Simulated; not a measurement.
A single-point calculation of BAs (honeycomb monolayer) with the program, at the level r2SCAN. The geometry is the r2SCAN minimum.

input.yaml:
```yaml
crystal:
  lattice:
    - [3.3657076161, 0.0, 0.0]
    - [-1.6828538081, 2.9147882972, 0.0]
    - [0.0, 0.0, 24.6]
  atoms:
    - { symbol: B, position: [0.3333333333, 0.6666666667, 0.3333308582] }
    - { symbol: As, position: [0.6666666667, 0.3333333333, 0.3333358084] }
  periodic: [true, true, false]
kpoints:
  mp_grid: { grid: [12, 12, 1] }
  band_path:
    path: [[0.0, 0.0, 0.0], [0.5, 0.0, 0.0], [0.3333333333, 0.3333333333, 0.0]]
    npoints: 1
hamiltonian:
  xc: r2scan
scf:
  occupations: { method: fixed }
  n_extra_bands: 4
output:
  forces: true
  stress: true
  eigenvalues: true
```

Command: `dft run input.yaml --threads 2 --pin off --max-ram 20275MiB --backend cpu --events-out ev --progress --plain --runs-dir out`. Wall time 6.4 s on 2 threads of AMD EPYC 7R13 Processor (Zen 3), with other jobs on the host, load about 1.2 per core; peak host memory 1 GiB.

Main lines of the log:
```
Warning: the atoms were moved onto the symmetric positions of the space group found under crystal.symmetry.tolerance 1.0e-5 (fractional […]
scf.n_extra_bands = 4 over 9 filled bands (N_el = 18.0): the run solves 13 bands
Functional definition: r2SCAN
Crystal: 2 atoms, lattice volume = 241.334 Å³
Basis set: ecut = 500 eV, 6113 PW (Γ)
Symmetry: 12 space group operations
Space group: P-6m2 (ITA 187)
k-points: 19 of 144 (time reversal used)
preconditioner: auto → none  [insulator: Δε(μ)=1.044 eV  ℏωp=6.8 eV]
NSCF: frozen V_eff on 3 k-points
SCF converged after 6 iterations
Free energy (F): -5020.502083 eV
Fermi energy:    -5.094426 eV
--- 2D stress c σ (N/m, compression-positive) ---
        0.007832       0.000000       0.000000
        0.000000       0.007832       0.000000
        0.000000       0.000000       0.000000
  P = ½ c Tr σ = 0.0078 N/m
```

bands.tsv, columns around the gap (it counts bands from 0):
```tsv
# k_distance	band_4	band_5	band_6	band_7	band_8	band_9	band_10	band_11	band_12
# fermi_ev = -5.094426
# [0, 0, 0] at k_distance = 0.000000
# [0.5, 0, 0] at k_distance = 1.077812
# [0.3333333333, 0.3333333333, 0] at k_distance = 1.700086
# levels_relative_to = fermi_ev
0.000	-36.173	-14.545	-4.158	-1.545	-1.545	4.082	4.487	5.119	5.202
1.078	-36.175	-11.919	-8.705	-3.759	-1.074	1.675	2.888	8.143	8.744
1.700	-36.177	-11.357	-8.404	-6.281	0.000	0.979	6.907	7.276	9.171
```
In order the rows are Γ, M, K.

r2SCAN gives a direct gap of 0.98 eV at K. The gap is the least over the mesh and the extra points. The mean stress is close to zero (0.01 N/m).

These are computed values for a spin-unpolarised cell that may be hypothetical; none is a measurement.

Spin-orbit coupling is left out.
